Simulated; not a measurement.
## Charge transition levels of H started in the widest void in zincblende GaAs

Supercell of 65 atoms (a = 11.320 Å, b = 11.320 Å, c = 11.320 Å, α = 90.00°, β = 90.00°, γ = 90.00°), the single k point (¼, ¼, ¼) without its symmetry partners, the program with PAW and plane waves, without spin–orbit coupling. Each charge state was relaxed with PBEsol; where several starts ran, each row takes the lowest. The valence top and gap of the host come from its small cell on a dense mesh, with the band extrema sought between the mesh points, lined up by the mean potential. Energies hold the monopole and alignment terms (assumed dielectric constant 12.9) and put the Fermi level at the host's valence top.

PBEsol (host gap 0.42 eV):

```
charge  energy less that of q = +1 (eV)  moment (μB)  nearest atoms to the placed atom or the middle of the vacant sites (Å)
    +1                            0.000  0 (no spin)                                      As 1.55, Ga 1.85, Ga 3.10, Ga 3.11
     0                            0.909          1.0                                      As 1.65, Ga 2.63, Ga 2.63, As 2.64
    −1                            1.562  0 (no spin)                                      As 2.21, As 2.22, As 2.22, Ga 2.67
```

Task: Where do the PBEsol transition levels lie? A level (q/q′) is [E(q′) − E(q)]/(q − q′).

Result: Among the charges computed, from the valence top: (+1/−1) at 0.78 eV, above the gap. The state 0 is never the lowest among those computed.

A level within a few tenths of an eV of an edge may be shallow, or near the edge only because that functional's gap is too small. A cell of this size at one k point can't place a shallow carrier.

Each state relaxed from few starts and may have missed a lower structure; the structure can change with the charge, also beyond the atoms listed.

A level outside the gap means that one of its two charge states isn't stable for a Fermi level in the gap, in this cell.

For Fermi levels within the calculated gap, H⁺ is the lowest of the computed states, so hydrogen would act as a donor here. Its short As contact of 1.55 Å indicates an As–H bond, while Ga at 1.85 Å is at most weakly bound. The proton draws on valence electron density at the anion. Added electrons would fill antibonding or nonbonding states, which probably explains why the As–H contact lengthens in the neutral state and is lost in H⁻. This relaxation can offset the cost of pairing electrons and so disfavour the neutral state, as is typical of interstitial hydrogen.

The position of (+1/−1) above the gap disagrees with the known amphoteric behaviour of hydrogen in GaAs, where H⁻ compensates donors in n-type material. The semilocal functional's much too low conduction edge is a likely cause. The H⁻ geometry is also suspect, since a hydride should favour Ga neighbours over As; a lower-energy site near Ga would pull the level down. The result therefore doesn't rule out acceptor behaviour in n-type GaAs.

Wall times, where recorded: PBEsol single point (4 runs, 2 to 4 atoms), 1.5 to 8.4 s each on 2 to 8 threads, plus one NVIDIA GB300 GPU for 2 of the runs; PBEsol relaxation (3 runs, 65 atoms), 11 to 29 s each on one NVIDIA GB300 GPU, with 8 threads. They ran on 2 to 8 threads of Arm Neoverse V2 (where recorded), plus one NVIDIA GB300 GPU for 5 of the runs. Launch command of the longest: `dft run in.yaml --threads 8 --pin off --max-ram 118750MiB --runs-dir r --events-out ev --progress --plain --backend cuda --devices 0,`. This isn't a like-for-like benchmark. Some machines were shared, so the times are rough. The program was a development build.
